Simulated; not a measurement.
# Structure search for Sn3F

These are results of an electronic-structure code, DFT PBE, scalar-relativistic, plane waves, PAW, not measurements. All cells share a 420 eV cutoff and Γ-centred k meshes spaced at most about 0.3 Å⁻¹ (about 0.25 or finer for metals, 2π included). No spin polarisation.

The zero of energy is the elements' standard structures at the same level (F₂ as a molecule); no fitted shifts are applied. The references include grey tin.

These are static total energies at zero pressure. The comparison covers the computed candidates alone. In Fm-3m, Im-3m an odd number of electrons in the primitive cell allows no gap without spin; a larger cell or a magnetic state could open one.

Invented guesses were relaxed alike, and ends that match in structure were merged. ΔE counts from the first row. Coordination counts Sn atoms around F (those within 1.25 times the shortest such distance or 1.15 times the sum of covalent radii; a plus sign parts nearer from farther groups; the shortest distance is added where it is long for a bond). The ends were matched against large subsets of the Crystallography Open Database and the Materials Project, so a missing match doesn't prove that a structure is unreported.

```tsv
#	reached from	type and space group	atoms	Å³/atom	coordination	ΔE (meV/atom)	gap on mesh (eV)	in databases
1	Na3As type (P6_3/mmc)	P6_3/mmc (No. 194)	8	23.3	F 2 from 2.4 Å	0	0.00	no match
2	anti-BiF3 (D0_3) type (Fm-3m)	BiF3 (D0_3), Fm-3m (No. 225)	4	22.9	F 8+6 from 3.1 Å	12	0.00	no match
3	random cell	Im-3m (No. 229)	4	26.0	F 6 from 3.0 Å	126	0.00	no match
```

The lowest: Space group P6_3/mmc (No. 194), hexagonal, a = 5.201 Å, c = 7.953 Å. Sn on a site of symmetry -6m2 is surrounded by 3 F at 3.00 Å and 6 Sn at 3.41 Å; Sn on a site of symmetry 3m is surrounded by 1 F at 2.36 Å, 7 Sn at 3.09–3.41 Å and 3 F at 3.41 Å; around F lie 2 Sn at 2.36 Å and 3 Sn at 3.00 Å. Its energy over the elements is −0.58 eV/atom. Whether it is stable depends on the other phases of the system, which aren't compared here. An observed structure of this formula, if there is one, may be missing.

```
CELL_PARAMETERS angstrom
5.20094 0.00000 0.00000
-2.60047 4.50415 0.00000
0.00000 0.00000 7.95328
ATOMIC_POSITIONS crystal
Sn 0.00000 0.00000 0.25000
Sn 0.00000 0.00000 0.75000
Sn 0.33333 0.66667 0.54714
Sn 0.66667 0.33333 0.04714
Sn 0.33333 0.66667 0.95286
Sn 0.66667 0.33333 0.45286
F 0.33333 0.66667 0.25000
F 0.66667 0.33333 0.75000
```

The second: Space group Fm-3m (No. 225), cubic, a = 7.159 Å. Sn on a site of symmetry m-3m is surrounded by 8 Sn at 3.10 Å and 6 F at 3.58 Å; Sn on a site of symmetry -43m is surrounded by 4 F at 3.10 Å, 4 Sn at 3.10 Å and 6 Sn at 3.58 Å; F is surrounded by 8 Sn at 3.10 Å and 6 Sn at 3.58 Å (long contacts). Counting Sn atoms around F, the first has F 2 from 2.4 Å and the second has F 8+6 from 3.1 Å. Cells relaxed within their symmetry can be saddle points. Some structure types and database cells were kept out of the candidates from the start, so a known form may be missing.
